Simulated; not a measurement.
This HfAl3N4 structure is the end of a relaxation. The cell was found from a structure generator's guess, not taken from experiment.

Theory: DFT PBE, scalar-relativistic, plane waves, PAW. Cutoff 420 eV, Γ-centred mesh, Gaussian smearing, no spin polarisation.

```xyz
8
Lattice="3.0147 0.0000 0.0000 0.0000 3.0147 0.0000 0.0000 0.0000 8.4698" Properties=species:S:1:pos:R:3 pbc="T T T"
Hf    1.5074    1.5074    4.2349
Al    0.0000    0.0000    6.4842
Al    1.5074    1.5074    0.0000
Al    0.0000    0.0000    1.9856
N     0.0000    0.0000    0.0000
N     1.5074    1.5074    1.9642
N     0.0000    0.0000    4.2349
N     1.5074    1.5074    6.5055
```

Formation energies are uncorrected and refer to the elements' standard structures at the same level (N₂ as a molecule).

Question: What space group does it have?

Answer: P4/mmm (No. 123), with Hf and Al ordered on rock salt sites. Conventional cell: a = 3.015 Å, c = 8.470 Å. Hf is surrounded by 4 N at 2.13 Å, 2 N at 2.27 Å, 4 Hf at 3.01 Å and 8 Al at 3.10 Å; Al on a site of symmetry 4mm has 1 N at 1.99 Å, 5 N at 2.13–2.25 Å, 8 Al at 2.91–3.01 Å and 4 Hf at 3.10 Å; Al on a site of symmetry 4/mmm is surrounded by 2 N at 1.96 Å and 4 N at 2.13 Å; N on a site of symmetry 4/mmm is surrounded by 2 Al at 1.99 Å and 4 Al at 2.13 Å; 2 more sites not described.

Question: How far does it lie from the elements in energy?

Answer: −1.10 eV/atom.

Question: Is it a metal?

Answer: Yes, bands cross the Fermi level on the 12×12×6 mesh.

The last run used a 12×12×6 mesh (in the run's order of axes) for its 8-atom cell and Gaussian smearing of 0.10 eV. Spin–orbit coupling, which can matter for Hf, is left out. Symmetry constrained the relaxation, so the result can be a saddle point. Another cell of HfAl3N4 relaxed alike, in P-4m2, lies 84 meV/atom lower, so this cell isn't the stable form at this level.

Wall times with 8 atoms in the input, where recorded: PBE single point, 4.8 s; PBE cell relaxation (3 runs), 50 s to 1.8 min each. They ran on one thread of Intel Xeon Platinum 8259CL (Skylake/Cascade Lake). Launch command: `dft run input.yaml --threads 1 --pin off --max-ram 2560MiB --backend cpu --events-out ev --progress --plain --runs-dir out`. This isn't a like-for-like benchmark. The hosts were shared, so the times are rough. The program was a development build.
